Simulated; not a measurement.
Theory: DFT PBE, scalar-relativistic, plane waves, PAW, and for the lanthanide a 4f-in-core norm-conserving potential. All cells share a 690 eV cutoff and Γ-centred k meshes spaced at most about 0.3 Å⁻¹ (about 0.25 or finer for metals, 2π included). No spin polarisation.

All energies are static (0 K, no zero-point motion).

Problem. Order these relaxed structures of TmIr₂ by energy, lowest first, with the energy over the lowest of them.
A.

```cif
data_structure
_symmetry_space_group_name_H-M 'P6/mmm'
_symmetry_Int_Tables_number 191
_cell_length_a 4.2815
_cell_length_b 4.2815
_cell_length_c 3.7391
_cell_angle_alpha 90.000
_cell_angle_beta 90.000
_cell_angle_gamma 120.000
_cell_volume 59.36
loop_
_atom_site_label
_atom_site_type_symbol
_atom_site_symmetry_multiplicity
_atom_site_Wyckoff_symbol
_atom_site_fract_x
_atom_site_fract_y
_atom_site_fract_z
_atom_site_occupancy
Tm1 Tm 1 a 0.00000 0.00000 0.00000 1
Ir1 Ir 2 d 0.33333 0.66667 0.50000 1
```

B.

```cif
data_structure
_symmetry_space_group_name_H-M 'Fd-3m:1'
_symmetry_Int_Tables_number 227
_cell_length_a 7.5246
_cell_length_b 7.5246
_cell_length_c 7.5246
_cell_angle_alpha 90.000
_cell_angle_beta 90.000
_cell_angle_gamma 90.000
_cell_volume 426.05
loop_
_atom_site_label
_atom_site_type_symbol
_atom_site_symmetry_multiplicity
_atom_site_Wyckoff_symbol
_atom_site_fract_x
_atom_site_fract_y
_atom_site_fract_z
_atom_site_occupancy
Tm1 Tm 8 a 0.25000 0.25000 0.25000 1
Ir1 Ir 16 d 0.12500 0.62500 0.12500 1
```

Solution. B (0 meV/atom), A (275 meV/atom). Forms: B cubic Laves (C15) type, Fd-3m; A AlB2 type, P6/mmm. Counting all near atoms (those within 1.25 times the shortest distance at each site; a plus sign parts nearer from farther groups): B has Tm 16, Ir 6+6; A has Tm 12+2, Ir 3. Origin: A, invented; B, reached from a Materials Project cell, among other starts.

Spin–orbit coupling, which can matter for Ir, is left out. Cells relaxed within their symmetry can be saddle points. Some structure types and database cells were kept out of the candidates from the start, so a known form may be missing.

The lanthanide is trivalent by construction, without f bands, f moments or other valences.
